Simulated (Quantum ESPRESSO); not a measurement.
# Ni2C in Quantum ESPRESSO: single point with PBE

Aim: the single point of Ni2C with PBE.

Everything below comes from runs of Quantum ESPRESSO 7.5. Logs are shortened: lines on timing, memory, paths and dates and some standing lists are left out, and cuts for length are marked.

## 1. The structure

The cell holds a slab with vacuum, 6 atoms: a = 2.492 Å, b = 2.492 Å, c = 27.102 Å, α = 90.00°, β = 90.00°, γ = 120.00°.

The cell was built by a generator and needn't be a form met in nature.

## 2. Single point, PBE, collinear spin, ferromagnetic start

File pw.in:

```
&CONTROL
  calculation = 'scf'
  prefix = 'pwscf'
  outdir = './tmp'
  pseudo_dir = './pseudo'
  tprnfor = .true.
  tstress = .true.
  disk_io = 'nowf'
/
&SYSTEM
  ibrav = 0
  nat = 6
  ntyp = 2
  ecutwfc = 55
  ecutrho = 440
  nbnd = 55
  occupations = 'smearing'
  smearing = 'mv'
  degauss = 0.0110248
  nspin = 2
  starting_magnetization(1) = 0.0556
  starting_magnetization(2) = 0
/
&ELECTRONS
  conv_thr = 1.2d-09
  electron_maxstep = 120
  mixing_beta = 0.3
/
ATOMIC_SPECIES
Ni    58.6934 ni_pbe_v1.4.uspp.F.UPF
C     12.0110 C.pbe-n-kjpaw_psl.1.0.0.UPF
CELL_PARAMETERS angstrom
   2.4920000000    0.0000000000    0.0000000000
  -1.2460000000    2.1581353062    0.0000000000
   0.0000000000    0.0000000000   27.1020000000
ATOMIC_POSITIONS crystal
Ni     0.0000000000    0.0000000000    0.2398346985
Ni     0.3333333333    0.6666666667    0.3148845104
Ni     0.6666666667    0.3333333333    0.3899343222
Ni     0.0000000000    0.0000000000    0.4649841340
C      0.0000000000    0.0000000000    0.7601653015
C      0.3333333333    0.6666666667    0.7601653015
K_POINTS automatic
10 10 1 0 0 0
```

Potentials or basis: SSSP 1.3 efficiency PBE.

Command:

```bash
OMP_NUM_THREADS=1 pw.x -in pw.in > pw.out
```

pw.out:

```text
This program is part of the open-source Quantum ESPRESSO suite
     for quantum simulation of materials; please cite
         "P. Giannozzi et al., J. Phys.:Condens. Matter 21 395502 (2009);
         "P. Giannozzi et al., J. Phys.:Condens. Matter 29 465901 (2017);
         "P. Giannozzi et al., J. Chem. Phys. 152 154105 (2020);
     in publications or presentations arising from this work. More details at

     file C.pbe-n-kjpaw_psl.1.0.0.UPF: wavefunction(s)  2S 2P renormalized
     Message from routine setup:
     using ibrav=0 with symmetry is DISCOURAGED, use correct ibrav instead

     G-vector sticks info
     --------------------
     sticks:   dense  smooth     PW     G-vecs:    dense   smooth      PW
     Sum         673     337    109               153401    54121    9291

     Using Slab Decomposition

     bravais-lattice index     =            0
     lattice parameter (alat)  =       4.7092  a.u.
     unit-cell volume          =     983.6139 (a.u.)^3
     number of atoms/cell      =            6
     number of atomic types    =            2
     number of electrons       =        80.00
     number of Kohn-Sham states=           55
     kinetic-energy cutoff     =      55.0000  Ry
     charge density cutoff     =     440.0000  Ry
     scf convergence threshold =      1.2E-09
     mixing beta               =       0.3000
     number of iterations used =            8  plain     mixing
     Exchange-correlation= SLA  PW   PBX  PBC
                           (   1   4   3   4   0   0   0)

     celldm(1)=   4.709198  celldm(2)=   0.000000  celldm(3)=   0.000000
     celldm(4)=   0.000000  celldm(5)=   0.000000  celldm(6)=   0.000000

     crystal axes: (cart. coord. in units of alat)
               a(1) = (   1.000000   0.000000   0.000000 )
               a(2) = (  -0.500000   0.866025   0.000000 )
               a(3) = (   0.000000   0.000000  10.875602 )

     reciprocal axes: (cart. coord. in units 2 pi/alat)
               b(1) = (  1.000000  0.577350 -0.000000 )
               b(2) = (  0.000000  1.154701  0.000000 )
               b(3) = (  0.000000 -0.000000  0.091949 )

     PseudoPot. # 1 for Ni read from file:
     ni_pbe_v1.4.uspp.F.UPF
     Pseudo is Ultrasoft + core correction, Zval = 18.0
     Generated by new atomic code, or converted to UPF format
     Using radial grid of  865 points,  6 beta functions with:
                l(1) =   0
                l(2) =   0
                l(3) =   1
                l(4) =   1
                l(5) =   2
                l(6) =   2
     Q(r) pseudized with 10 coefficients,  rinner =    0.980   0.980   0.980
                                                       0.980   0.980

     PseudoPot. # 2 for C  read from file:
     C.pbe-n-kjpaw_psl.1.0.0.UPF
     Pseudo is Projector augmented-wave + core cor, Zval =  4.0
     Generated using "atomic" code by A. Dal Corso  v.5.1
     Shape of augmentation charge: PSQ
     Using radial grid of 1073 points,  4 beta functions with:
                l(1) =   0
                l(2) =   0
                l(3) =   1
                l(4) =   1
     Q(r) pseudized with 0 coefficients

     atomic species   valence    mass     pseudopotential
     Ni               18.00    58.69340     Ni( 1.00)
     C                 4.00    12.01100     C ( 1.00)

     Starting magnetic structure
     atomic species   magnetization
     Ni              0.056
     C               0.000

      6 Sym. Ops. (no inversion) found

   Cartesian axes

     site n.     atom                  positions (alat units)
         1        Ni     tau(   1) = (   0.0000000   0.0000000   2.6083467  )
         2        Ni     tau(   2) = (  -0.0000000   0.5773503   3.4245586  )
         3        Ni     tau(   3) = (   0.5000000   0.2886751   4.2407705  )
         4        Ni     tau(   4) = (   0.0000000   0.0000000   5.0569823  )
         5        C      tau(   5) = (   0.0000000   0.0000000   8.2672552  )
         6        C      tau(   6) = (  -0.0000000   0.5773503   8.2672552  )

     number of k points=    14  Marzari-Vanderbilt smearing, width (Ry)=  0.0110
                       cart. coord. in units 2pi/alat
        k(    1) = (   0.0000000   0.0000000   0.0000000), wk =   0.0100000
        k(    2) = (   0.0000000   0.1154701   0.0000000), wk =   0.0600000
        k(    3) = (   0.0000000   0.2309401   0.0000000), wk =   0.0600000
        k(    4) = (   0.0000000   0.3464102   0.0000000), wk =   0.0600000
        k(    5) = (   0.0000000   0.4618802   0.0000000), wk =   0.0600000
        k(    6) = (   0.0000000  -0.5773503   0.0000000), wk =   0.0300000
        k(    7) = (   0.1000000   0.1732051   0.0000000), wk =   0.0600000
        k(    8) = (   0.1000000   0.2886751   0.0000000), wk =   0.1200000
        k(    9) = (   0.1000000   0.4041452   0.0000000), wk =   0.1200000
        k(   10) = (   0.1000000   0.5196152   0.0000000), wk =   0.1200000
        k(   11) = (   0.2000000   0.3464102   0.0000000), wk =   0.0600000
        k(   12) = (   0.2000000   0.4618802   0.0000000), wk =   0.1200000
        k(   13) = (   0.2000000   0.5773503   0.0000000), wk =   0.0600000
        k(   14) = (   0.3000000   0.5196152   0.0000000), wk =   0.0600000

     Dense  grid:   153401 G-vectors     FFT dimensions: (  32,  32, 360)

     Smooth grid:    54121 G-vectors     FFT dimensions: (  24,  24, 243)

     Check: negative core charge=   -0.000006
     Generating pointlists ...
     new r_m :   0.4124 (alat units)  1.9421 (a.u.) for type    1
     new r_m :   0.2382 (alat units)  1.1215 (a.u.) for type    2

     Initial potential from superposition of free atoms

     starting charge      71.9999, renormalised to      80.0000

     negative rho (up, down):  2.064E-06 1.929E-06
     Starting wfcs are   60 randomized atomic wfcs

     Self-consistent Calculation

     iteration #  1     ecut=    55.00 Ry     beta= 0.30
     Davidson diagonalization with overlap
     c_bands:  1 eigenvalues not converged
     ethr =  1.00E-02,  avg # of iterations = 13.8

     negative rho (up, down):  1.330E-05 1.331E-05

     total energy              =   -1001.65800914 Ry
     estimated scf accuracy    <    1017.59849619 Ry

     total magnetization       =     0.86 Bohr mag/cell
     absolute magnetization    =     0.89 Bohr mag/cell

     iteration #  2     ecut=    55.00 Ry     beta= 0.30
     Davidson diagonalization with overlap
     c_bands:  1 eigenvalues not converged
     ethr =  1.00E-02,  avg # of iterations = 33.7

     negative rho (up, down):  2.091E-04 2.078E-04

     total energy              =    -681.92223884 Ry
     estimated scf accuracy    <   29587.79653112 Ry

     total magnetization       =     0.37 Bohr mag/cell
     absolute magnetization    =     0.39 Bohr mag/cell

     iteration #  3     ecut=    55.00 Ry     beta= 0.30
     Davidson diagonalization with overlap
     c_bands:  3 eigenvalues not converged
     ethr =  1.00E-02,  avg # of iterations = 15.4

     negative rho (up, down):  1.250E-04 1.230E-04

     total energy              =   -1292.65012987 Ry
     estimated scf accuracy    <    8876.38796536 Ry

     total magnetization       =     0.06 Bohr mag/cell
     absolute magnetization    =     0.11 Bohr mag/cell

     iteration #  4     ecut=    55.00 Ry     beta= 0.30
     Davidson diagonalization with overlap
     ethr =  1.00E-02,  avg # of iterations =  9.8
[... 501 lines left out ...]
     iteration # 46     ecut=    55.00 Ry     beta= 0.30
     Davidson diagonalization with overlap
     ethr =  2.53E-12,  avg # of iterations =  1.0

     negative rho (up, down):  5.713E-05 9.339E-05

     Magnetic moment per site  (integrated on atomic sphere of radius R)
     atom   1 (R=0.412)  charge= 16.6237  magn=  0.7942
     atom   2 (R=0.412)  charge= 16.6953  magn=  0.7929
     atom   3 (R=0.412)  charge= 16.6953  magn=  0.7929
     atom   4 (R=0.412)  charge= 16.6237  magn=  0.7944
     atom   5 (R=0.238)  charge=  1.7296  magn=  0.0000
     atom   6 (R=0.238)  charge=  1.7293  magn= -0.0000

     End of self-consistent calculation

 ------ SPIN UP ------------

          k = 0.0000 0.0000 0.0000 (  6877 PWs)   bands (ev):

  -100.7290-100.7128-100.3735-100.3734 -61.1730 -61.0686 -61.0088 -61.0088
   -60.9934 -60.9934 -60.7196 -60.7196 -60.7195 -60.7195 -60.6430 -60.6416
   -15.2380  -5.4665  -4.0887  -3.3745  -2.4507  -1.7872   0.4998   0.5838
     0.6772   0.6772   0.6945   0.6945   0.9159   0.9758   0.9758   0.9949
     0.9949   1.0378   1.0378   1.7377   1.7377   1.9072   1.9072   2.2878
     2.2878   2.4289   2.4289   2.4773   3.4071   7.2526   7.7136   8.1608
     8.9019   9.7905  10.6588  12.1352  12.1635  12.1635  12.9712
[... 33 lines left out ...]
  -100.7048-100.6977-100.3542-100.3541 -61.1644 -61.1588 -61.1040 -61.0689
   -61.0491 -61.0254 -60.8616 -60.8610 -60.7552 -60.7551 -60.6275 -60.6271
   -11.6312  -7.1778  -2.0797  -1.7618  -1.4421  -0.9881  -0.8957  -0.6182
    -0.2719   0.3737   0.6321   0.6536   0.8077   0.8509   1.2521   1.4390
     1.8442   2.0440   2.1629   2.2597   2.3163   2.4143   2.4866   2.5288
     2.5562   3.1308   4.6018   6.9266   7.1356   9.6443  10.1041  10.8885
    11.2379  12.2682  12.4861  12.9467  13.3069  13.7729  14.7148

          k = 0.0000-0.5774 0.0000 (  6736 PWs)   bands (ev):

  -100.7019-100.6965-100.3521-100.3520 -61.1788 -61.1700 -61.1007 -61.0735
   -61.0533 -61.0289 -60.8760 -60.8758 -60.7589 -60.7589 -60.6259 -60.6256
   -10.1399  -9.0117  -2.3067  -1.5197  -1.4094  -1.0105  -0.8501  -0.7862
    -0.3685   0.3737   0.5551   0.8072   1.0053   1.4033   1.4199   1.7386
     2.0770   2.0821   2.3091   2.3952   2.4128   2.4751   2.6958   2.6991
     3.7375   4.9316   5.5781   5.6763   5.7037   9.0741   9.7497  10.5018
    11.1183  11.9034  13.4551  13.8354  14.9691  15.0940  15.3731

          k = 0.1000 0.1732 0.0000 (  6835 PWs)   bands (ev):
[... 71 lines left out ...]
  -100.6979-100.6959-100.3498-100.3497 -61.1460 -61.1394 -61.1195 -61.0937
   -61.0762 -61.0682 -60.8431 -60.8427 -60.8139 -60.8135 -60.6240 -60.6238
    -9.4038  -7.7517  -5.9413  -0.6731  -0.5956  -0.5196  -0.3074  -0.2432
    -0.1667  -0.0134   0.3855   0.4460   0.8986   0.9778   1.0284   1.0315
     1.5006   1.7722   1.8110   2.0639   2.2660   2.3123   2.3714   3.0428
     5.0235   6.2597   7.1490   8.4408   9.3000   9.3742  10.3663  10.7042
    11.5091  12.5484  12.6444  14.3634  14.7020  14.7929  15.3975

 ------ SPIN DOWN ----------

          k = 0.0000 0.0000 0.0000 (  6877 PWs)   bands (ev):

   -99.6459 -99.6290 -99.3063 -99.3063 -60.1246 -60.0158 -59.9617 -59.9617
   -59.9456 -59.9456 -59.6609 -59.6587 -59.6586 -59.6586 -59.6585 -59.6585
   -15.2380  -5.5025  -4.1069  -3.3745  -2.3581  -1.3775   0.9758   0.9758
     1.2726   1.3811   1.4833   1.4833   1.5988   1.5988   1.6411   1.8555
     1.8555   1.9349   1.9349   2.5638   2.5638   2.7052   2.7549   2.7549
     3.1443   3.1443   3.3461   3.3461   3.3692   7.2396   7.6949   8.1291
     8.9597   9.7968  10.7580  12.1635  12.1635  12.2083  12.9980
[... 33 lines left out ...]
   -99.6207 -99.6133 -99.2862 -99.2861 -60.1241 -60.1165 -60.0545 -60.0154
   -60.0040 -59.9791 -59.8074 -59.8067 -59.6958 -59.6957 -59.6451 -59.6446
   -11.6312  -7.1778  -2.0797  -1.4598  -1.0414  -0.5034  -0.1744   0.0302
     0.4018   0.6536   0.9570   1.3846   1.5178   1.6713   1.9152   2.2581
     2.5872   2.8288   2.8731   3.1690   3.2129   3.2223   3.3735   3.5100
     3.5511   3.7107   4.8616   7.1263   7.1357   9.9222  10.3230  11.1428
    11.2381  12.2784  12.5852  13.0281  13.2910  13.8319  14.7608

          k = 0.0000-0.5774 0.0000 (  6736 PWs)   bands (ev):

   -99.6176 -99.6120 -99.2841 -99.2840 -60.1396 -60.1291 -60.0496 -60.0201
   -60.0083 -59.9827 -59.8224 -59.8222 -59.6997 -59.6996 -59.6435 -59.6432
   -10.1399  -9.0117  -2.3067  -0.9983  -0.9459  -0.3249  -0.3178  -0.1610
     0.2949   0.9615   1.3202   1.6201   1.6859   1.7386   2.1021   2.2355
     2.9078   2.9317   3.1839   3.2359   3.3696   3.4772   3.6932   3.7050
     3.9869   5.2508   5.7037   5.8260   5.8958   9.5212  10.0495  10.6966
    11.1183  12.0796  13.6546  13.8990  14.9641  15.0799  15.3531

          k = 0.1000 0.1732 0.0000 (  6835 PWs)   bands (ev):
[... 71 lines left out ...]
   -99.6135 -99.6113 -99.2817 -99.2816 -60.1038 -60.0966 -60.0755 -60.0498
   -60.0262 -60.0169 -59.7880 -59.7876 -59.7574 -59.7569 -59.6415 -59.6413
    -9.4038  -7.7517  -5.9413  -0.1143   0.0075   0.0218   0.2555   0.3384
     0.5111   0.6998   1.1200   1.1633   1.6655   1.7026   1.7038   1.7430
     2.2860   2.5719   2.5915   3.0428   3.0429   3.2431   3.2907   3.3784
     5.0235   6.7102   7.5035   8.6970   9.5823   9.6664  10.6281  10.9718
    11.7299  12.7473  12.8294  14.4793  14.7036  14.9454  15.5064

     the Fermi energy is     3.1853 ev

!    total energy              =   -1409.91106205 Ry
     estimated scf accuracy    <          1.1E-09 Ry
     smearing contrib. (-TS)   =      -0.00072194 Ry
     internal energy E=F+TS    =   -1409.91034011 Ry

     The total energy is F=E-TS. E is the sum of the following terms:
     one-electron contribution =  -12954.02326304 Ry
     hartree contribution      =    6488.14774531 Ry
     xc contribution           =    -151.33667369 Ry
     ewald contribution        =    5219.63367568 Ry
     one-center paw contrib.   =     -12.33182437 Ry

     total magnetization       =     2.99 Bohr mag/cell
     absolute magnetization    =     3.43 Bohr mag/cell

     convergence has been achieved in  46 iterations

     negative rho (up, down):  5.713E-05 9.339E-05

     Forces acting on atoms (cartesian axes, Ry/au):

     atom    1 type  1   force =     0.00000000    0.00000000    0.00798528
     atom    2 type  1   force =     0.00000000    0.00000000   -0.00498533
     atom    3 type  1   force =     0.00000000    0.00000000    0.00503327
     atom    4 type  1   force =     0.00000000    0.00000000   -0.00804941
     atom    5 type  2   force =     0.00000000   -0.00000000    0.00001098
     atom    6 type  2   force =     0.00000000    0.00000000    0.00000521

     Total force =     0.013370     Total SCF correction =     0.000306

     Computing stress (Cartesian axis) and pressure

     negative rho (up, down):  5.713E-05 9.339E-05
          total   stress  (Ry/bohr**3)                   (kbar)     P=      -26.84
  -0.00023349   0.00000000   0.00000000          -34.35        0.00        0.00
   0.00000000  -0.00023349  -0.00000000            0.00      -34.35       -0.00
   0.00000000  -0.00000000  -0.00008033            0.00       -0.00      -11.82

=------------------------------------------------------------------------------=
   JOB DONE.
=------------------------------------------------------------------------------=
```

Run time: 10 min. Hardware: 1 thread of Intel Xeon 6975P-C (Granite Rapids), shared host; peak memory 0.79 GiB.

Results:

* Free energy: -19182.8172 eV
* Largest force: 0.207 eV/Å
* Band gap on the k mesh: none (metal or under the smearing width)
* Net moment: 2.99 μB per cell
* Absolute moment: 3.43 μB per cell
* Site moments: Ni +0.79; C +0.00, -0.00 μB
* Valence electrons inside the program's atomic spheres: Ni 16.62, 16.70; C 1.73

Forces in eV/Å, atoms in the order of the input:
```
Ni   0.000  0.000  0.205
Ni   0.000  0.000 -0.128
Ni   0.000  0.000  0.129
Ni   0.000  0.000 -0.207
C    0.000  0.000  0.000
C    0.000  0.000  0.000
```

Stress tensor (GPa, compression positive):
```
-3.43  0.00  0.00
 0.00 -3.43  0.00
 0.00  0.00 -1.18
```
